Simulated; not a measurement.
# A plane-wave run on PdAuI

input.yaml

```yaml
crystal:
  lattice:
    - [6.84483604, 0.0, 0.0]
    - [0.0, 7.13611349, 0.0]
    - [-1.90167181, 0.0, 6.51883361]
  atoms:
    - { symbol: Pd, position: [0.672, 0.1301, 0.991] }
    - { symbol: Pd, position: [0.328, 0.6301, 0.509] }
    - { symbol: Pd, position: [0.328, 0.8699, 0.009] }
    - { symbol: Pd, position: [0.672, 0.3699, 0.491] }
    - { symbol: Au, position: [0.4654, 0.1395, 0.237] }
    - { symbol: Au, position: [0.5346, 0.6395, 0.263] }
    - { symbol: Au, position: [0.5346, 0.8605, 0.763] }
    - { symbol: Au, position: [0.4654, 0.3605, 0.737] }
    - { symbol: I, position: [0.1758, 0.0857, 0.3892] }
    - { symbol: I, position: [0.8242, 0.5857, 0.1108] }
    - { symbol: I, position: [0.8242, 0.9143, 0.6108] }
    - { symbol: I, position: [0.1758, 0.4143, 0.8892] }
  symmetry: { tolerance: 0.0003 }
kpoints:
  mp_grid: { grid: [5, 5, 5], shift: [0, 0, 0] }
  band_path:
    path:
      - [0.0, 0.0, 0.0]
      - [0.0, 0.5, 0.0]
      - [0.0, 0.5, 0.5]
      - [0.0, 0.0, 0.5]
      - [0.0, 0.0, 0.0]
      - [-0.5, 0.0, 0.5]
      - [-0.5, 0.5, 0.5]
      - [0.0, 0.5, 0.0]
      - [-0.5, 0.5, 0.0]
      - [-0.5, 0.0, 0.0]
      - [0.0, 0.0, 0.0]
    npoints: 6
magnetization:
  spin_polarized: false
scf:
  occupations: { method: fermi_dirac }
  lower_state_search: "off"
  max_iter: 200
hamiltonian:
  pseudopotentials: { kind: paw }
  xc: lda
basis:
  ecutwfc: 420
  fft_grid_basis: typed
output:
  forces: true
  stress: true
  eigenvalues: true
  bader: true
  populations: true
  elf: true
  write_potential: true
  volumetric_format: npy
  dos:
    e_range: [-12, 8]
    de: 0.05
    projected: { site_lists: { Au: [Au], I: [I], Pd: [Pd] } }
checkpoint:
  read: saved_state
```

The saved state is an earlier solution for the same cell, perhaps on another mesh. 

Output (shortened):

```
Pseudopotentials: kind: paw
Pseudopotential: Pd, paw, valence charge 18, recommended cutoff 420 eV (normal), Pd.paw
Pseudopotential: Au, paw, valence charge 19, recommended cutoff 420 eV (normal), Au.paw
Pseudopotential: I, paw, valence charge 17, recommended cutoff 420 eV (normal), I.paw
Functional definition: SPW92
  exchange = slater_x
  correlation = pw_c
Crystal: 12 atoms, lattice volume = 318.416 Å³
Basis set: ecut = 420 eV, 6259 PW (Γ)
Bands: 130, of which v1, the nominal top of the filled ones, is band 108 counted from 1 (107 counted from 0)
Symmetry: 4 space group operations
Space group: P21/c (ITA 14), of the structure as read, at distance tolerance 2.0e-3 Å
k-points: 39 of 125
Initial density: read from a saved state, or passed on in memory by an earlier SCF of this step, an earlier step, the calling program or the single point that the run made first
Functional: x = slater, c = lda
SCF iter   1: F=—  Δρ=1.14e-3  dr2=2.80e-3
SCF iter   2: F=—  Δρ=6.30e-4  dr2=1.66e-3
SCF iter   3: F=—  Δρ=1.94e-4  dr2=1.65e-4
SCF iter   4: F=—  Δρ=4.33e-5  dr2=8.58e-6
SCF iter   5: F=—  Δρ=1.37e-5  dr2=6.07e-7
SCF iter   6: F=-108254.0851 eV  Δρ=5.68e-6  dr2=7.25e-8
Free energy (F): -108254.0851 eV
Harris-Foulkes:  -108254.0851 eV  (|F-HF|=3.87e-8)
Internal energy: -108253.8444 eV  (E = F + TS)
E sigma→0 (E₀):  -108253.9647 eV
Entropy (-TS):   -0.2407 eV (-20.058 meV/atom)
Fermi energy:    10.3355 eV
--- Forces (eV/Å), atoms counted from 1 ---
  atom   1  Pd     1.2804     0.4856     0.4763
  atom   2  Pd    -1.2804     0.4856    -0.4763
  atom   3  Pd    -1.2804    -0.4856    -0.4763
  atom   4  Pd     1.2804    -0.4856     0.4763
  atom   5  Au     0.2286     0.5022     0.0875
  atom   6  Au    -0.2286     0.5022    -0.0875
  atom   7  Au    -0.2286    -0.5022    -0.0875
  atom   8  Au     0.2286    -0.5022     0.0875
  atom   9  I     -0.8340    -0.5732     0.1693
  atom  10  I      0.8340    -0.5732    -0.1693
  atom  11  I      0.8340     0.5732    -0.1693
  atom  12  I     -0.8340     0.5732     0.1693
--- Stress (GPa, compression-positive) ---
        4.9796       0.0000      -3.2552
        0.0000      -1.3404       0.0000
       -3.2552       0.0000       1.9557
  P = ⅓ Tr σ = 1.8650 GPa (18.650 kbar)
--- Löwdin populations: 12 sites ---
  site symbol       q [e]
     0     Pd     17.3614
     1     Pd     17.3614
     2     Pd     17.3614
     3     Pd     17.3614
     4     Au     18.9204
     5     Au     18.9204
     6     Au     18.9204
     7     Au     18.9204
     8      I     17.2094
     9      I     17.2094
    10      I     17.2094
    11      I     17.2094
  spilling = 0.0094 (of n_electrons = 216.0000)
```

Origin: a known structure type with other elements, at an estimated volume, so it need not be a known compound.

Run time: the run behind this (12 atoms in its input) took 6.2 min on one thread (processor not recorded). The program was a development build.
